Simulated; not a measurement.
**How settings move the results for CsH**

```xyz
2
Lattice="0.0000 3.4998 3.4998 3.4998 0.0000 3.4998 3.4998 3.4998 0.0000" Properties=species:S:1:pos:R:3 pbc="T T T"
Cs    0.0000    0.0000    0.0000
H     1.7499    1.7499    1.7499
```

Atom numbers follow the list: Cs1, H2.

The cell was built from the zincblende type and relaxed in the same program, and has space group F-43m; it needn't be a known or the stable phase.

Spin–orbit coupling is left out, though it moves levels of the heavy atoms by tenths of an eV or more.

The calculation used DFT, PBE, PAW with the program's default frozen-core files, scalar-relativistic.

Numerical set-up: a Γ-centred 11×11×11 k mesh, Fermi–Dirac smearing of 0.05 eV, cutoff 420 eV, no spin polarisation. One setting is then changed at a time.

P includes the program's estimate of the Pulay (finite-basis) term, listed apart; without it the pressure would be far more sensitive to the cutoff.

```tsv
PAW cutoff (eV)	free energy less the base's (meV/atom)	P (GPa)	Pulay term in P (GPa)	gap on the mesh (eV)
420 (base)	0.0	0.00	0.02	2.889
150	503	0.14	4.71	2.875
200	147	0.05	1.79	2.872
250	43.7	0.01	0.66	2.884
500	-0.7	0.00	0.00	2.889
600	-0.9	0.00	0.00	2.889
```

Cost: 6 timed runs behind this (inputs of 2 atoms) took 1.7 to 27 s of wall time each (median 2.7 s), on one thread of Intel Xeon 6975P-C (Granite Rapids) or Intel Xeon Platinum 8259CL (Skylake/Cascade Lake). The hosts were shared, and the program was a development build.
